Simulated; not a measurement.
# WCl: from a guess to a relaxed structure

Level of theory: DFT PBE, scalar-relativistic, plane waves, PAW. Cutoff 420 eV, Gaussian smearing, Γ-centred meshes. Cell and atoms relax first on a coarse mesh, the cell is then made exact in the group found at 0.06 to 0.08 Å, and last on a converged mesh; the steps can't lower the symmetry of their start. No spin polarisation.

This trial cell of WCl was written down by chemical analogy (R-3m, No. 166). Its size is a guess.

```cif
data_structure
_symmetry_space_group_name_H-M 'P 1'
_symmetry_Int_Tables_number 1
_cell_length_a 9.4932
_cell_length_b 9.4932
_cell_length_c 9.4932
_cell_angle_alpha 20.019
_cell_angle_beta 20.019
_cell_angle_gamma 20.019
_cell_volume 87.71
loop_
_atom_site_label
_atom_site_type_symbol
_atom_site_fract_x
_atom_site_fract_y
_atom_site_fract_z
_atom_site_occupancy
W1 W 0.13170 0.13170 0.13170 1
W2 W 0.86830 0.86830 0.86830 1
Cl1 Cl 0.40600 0.40600 0.40600 1
Cl2 Cl 0.59400 0.59400 0.59400 1
```

Energies over the elements count from the elements' standard structures at the same level (Cl₂ as a molecule), with no fitted energy shifts.

Problem. Where does the relaxation end?

Solution. The symmetry stays R-3m (No. 166). The volume per atom grows by 1.7 %, from 21.9 to 22.3 Å³. The shortest distance goes from 2.52 Å (W–Cl) to 2.53 Å (W–W). Conventional cell: a = 3.276 Å, c = 28.799 Å. W has 3 W at 2.53 Å, 3 Cl at 2.70 Å and 6 W at 3.28 Å; Cl has 3 W at 2.70 Å and 6 Cl at 3.28 Å.

```xyz
4
Lattice="1.6378 0.9456 9.5997 -1.6378 0.9456 9.5997 0.0000 -1.8912 9.5997" Properties=species:S:1:pos:R:3 pbc="T T T"
W     0.0000    0.0000    3.9602
W     0.0000    0.0000   24.8391
Cl    0.0000    0.0000   11.6283
Cl    0.0000    0.0000   17.1710
```

Problem. How does it come out in energy, and is it a metal?

Solution. The energy over the elements is −0.10 eV/atom and the gap on the 12×12×12 mesh of the 4-atom cell is 0 eV (a metal).

The last run used Gaussian smearing of 0.10 eV. No dispersion correction is applied, so the spacing and binding between layers, chains or molecules are poorly described. These runs have no spin–orbit coupling, which can matter for W. A structure relaxed within its symmetry needn't be a true minimum. Another cell of the same search, in P-1, lies 175 meV/atom lower, so this cell isn't the stable form at this level.

Wall times with 4 atoms in the input, where recorded: PBE single point, 10 s on one thread; PBE cell relaxation (3 runs), 53 s to 3.1 min each on 1 to 4 threads. They ran on Arm Neoverse V2. Launch command of the longest: `dft run input.yaml --threads 1 --pin off --max-ram 2560MiB --backend cpu --events-out ev --progress --plain --runs-dir out`. Each time covers all that its run computed. The hosts were shared, and the program was a development build.
